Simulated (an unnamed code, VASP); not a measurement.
# ZrSi in VASP and in the unnamed code

```xyz
2
Lattice="0.0000 3.0024 3.0024 3.0024 0.0000 3.0024 3.0024 3.0024 0.0000" Properties=species:S:1:pos:R:3 pbc="T T T"
Zr    0.0000    0.0000    0.0000
Si    1.5012    1.5012    1.5012
```

Alike in both runs: task single point; functional LDA; k mesh 12 × 12 × 12; occupations fermi-dirac, width 0.15 eV; no spin polarisation.

|  | VASP | unnamed code |
| --- | --- | --- |
| version | VASP 6.6.1 | unnamed code |
| potentials or method | VASP PAW LDA potentials, release 64 (Zr_sv, Si) | scalar-relativistic, plane waves, PAW |
| plane-wave cutoff (eV) | 520 | 420 |
| valence electrons in the cell | 16 | 16 |

|  | VASP | unnamed code | unnamed code less VASP |
| --- | --- | --- | --- |
| gap on the k mesh at the Fermi level (eV) | none | none | - |
| pressure (GPa) | -1.4 | -1.4 | -0.09 |

A gap of «none» marks a metal or a gap that the smearing closes.

How long it took:

- unnamed code: 7.4 s of wall time on 1 thread (processor not recorded), started by `dft run input.yaml --threads 1 --pin off --max-ram 1228MiB --backend cpu --events-out ev --progress --plain --runs-dir out`.

Each time is that of a single run on a host shared with other jobs, which can slow it. A run may also have computed things that aren't shown. The unnamed code was a development build.
